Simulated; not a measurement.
## Formation energy of KLaSe2 in the NaFeO2-type structure

Computed with an electronic-structure code (plane waves, PAW, 420 eV cutoff): PBE, scalar-relativistic, no spin polarisation, Γ-centred 10×10×10 mesh, 0.05 eV Gaussian smearing; PAW files: the program's generated set soft_2.

The structure was built from a prototype; whether the compound forms in it isn't claimed.

It takes space group R-3m (No. 166, trigonal). The conventional cell has a = 4.451 Å, b = 4.451 Å, c = 23.020 Å, α = 90.00°, β = 90.00°, γ = 120.00°. K (site symmetry -3m) has 6 Se at 3.39 Å as nearest neighbours. La (site symmetry -3m) is surrounded by 6 Se at 3.04 Å. Around Se (site symmetry 3m) lie 3 La at 3.04 Å and 3 K at 3.39 Å. (Neighbours are counted to 15 % beyond the shortest distance.)

The elements were computed in their standard states with the same datasets, cutoff and functional. Total energies depend on the potentials used, so only differences within one code and one set of settings carry meaning.

Energy of the relaxed cell (4 atoms, smearing extrapolated to zero): -18733.349 eV. Elements, in eV/atom: K -1537.782, La -6250.096, Se -5469.079.

What is the formation energy?

[-18733.349 − (1 × -1537.782 + 1 × -6250.096 + 2 × -5469.079)] / 4 = -1.83 eV/atom, or -176 kJ per mole of atoms.

The value is for 0 K, without zero-point energy. Uncorrected semilocal values for oxides, chalcogenides and halides often miss by tenths of an eV an atom. A negative value shows stability against the elements alone, not against other compounds or structures.

Bader charges against formal ones: K +0.79 (+1), La +1.77 (+3), Se −1.28 (−2). The cations give up 64 % of the formal charge; Bader charges stay under formal ones because the anions' density reaches into the cations' basins, the more so the higher the formal charge and the softer the anion.

Formal charges K⁺, La³⁺, Se²⁻ balance and leave closed shells on every ion, so a band insulator is expected, and the gap is 2.32 eV.

Kohn–Sham gaps of semilocal functionals lie under measured ones, often by a third or more. Spin–orbit coupling, which matters for such heavy elements, is left out.

The PBE single point behind this (4 atoms in its input) needed 83 s (wall time) on 2 threads of Arm Neoverse V2, with a peak memory of 1.3 GiB. Command: `dft run input.yaml --threads 2 --pin off --max-ram 2662MiB --backend cpu --events-out ev --progress --plain --runs-dir out`. The host was shared, so the time is rough. The program was a development build.
